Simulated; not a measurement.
Level of theory: DFT PBE, scalar-relativistic, plane waves, PAW. Settings: cutoff 420 eV, Γ-centred meshes spaced at most about 0.3 Å⁻¹, and about 0.25 Å⁻¹ or finer for metals (2π included), Gaussian smearing. No spin polarisation.

Each guess is relaxed in cell and atoms at zero pressure, on a coarse mesh first where it starts far from rest and then on a converged one. The steps can't lower the symmetry of the start, but it can rise. Energies are static (0 K, no zero-point motion).

Two unrelaxed guesses for BeSeS₃:

A.

```yaml
crystal:
  lattice:
    - [4.51054, 0.00000, 0.00000]
    - [0.00000, 4.51054, 0.00000]
    - [0.00000, 0.00000, 4.51054]
  atoms:
    - { symbol: Be, position: [0.50000, 0.50000, 0.50000] }
    - { symbol: Se, position: [0.00000, 0.00000, 0.00000] }
    - { symbol: S, position: [0.50000, 0.00000, 0.50000] }
    - { symbol: S, position: [0.50000, 0.50000, 0.00000] }
    - { symbol: S, position: [0.00000, 0.50000, 0.50000] }
```

B.

```yaml
crystal:
  lattice:
    - [4.87014, 0.00000, 0.00000]
    - [0.00000, 4.87014, 0.00000]
    - [0.00000, 0.00000, 4.87014]
  atoms:
    - { symbol: Be, position: [0.00000, 0.00000, 0.00000] }
    - { symbol: Se, position: [0.50000, 0.50000, 0.50000] }
    - { symbol: S, position: [0.00000, 0.50000, 0.50000] }
    - { symbol: S, position: [0.50000, 0.00000, 0.50000] }
    - { symbol: S, position: [0.50000, 0.50000, 0.00000] }
```

Question: Where do they end, and which end is lower?

Answer: A ends lower, by 0.57 eV/atom. A: Pm-3m at 18.4 Å³/atom → Pm-3m (cubic perovskite type) at 16.3 Å³/atom; B: Pm-3m at 23.1 Å³/atom → Pm-3m (cubic perovskite type) at 21.3 Å³/atom. Counting S atoms around Be and Se (those within 1.25 times the shortest such distance or 1.15 times the sum of covalent radii; the shortest distance is added where it is long for a bond), the end of A has Be 6, Se 12 from 3.1 Å and the end of B has Be 12 from 3.4 Å, Se 6. End of A. Conventional cell: a = 4.333 Å. Around Be lie 6 S at 2.17 Å; around Se lie 12 S at 3.06 Å; S has 2 Be at 2.17 Å, 4 Se at 3.06 Å and 8 S at 3.06 Å. End of B. Conventional cell: a = 4.740 Å. Be is surrounded by 12 S at 3.35 Å (long contacts); Se is surrounded by 6 S at 2.37 Å; S is surrounded by 2 Se at 2.37 Å, 4 Be at 3.35 Å and 8 S at 3.35 Å.

Ends held by symmetry can be saddle points. Neither end is the lowest form computed: that has space group Amm2 (No. 38) and lies 0.38 eV/atom below the better end. Even the lowest of the cells shown lies +0.49 eV/atom against the elements. Some types were kept out of the candidates beforehand, so the set may lack a known form.
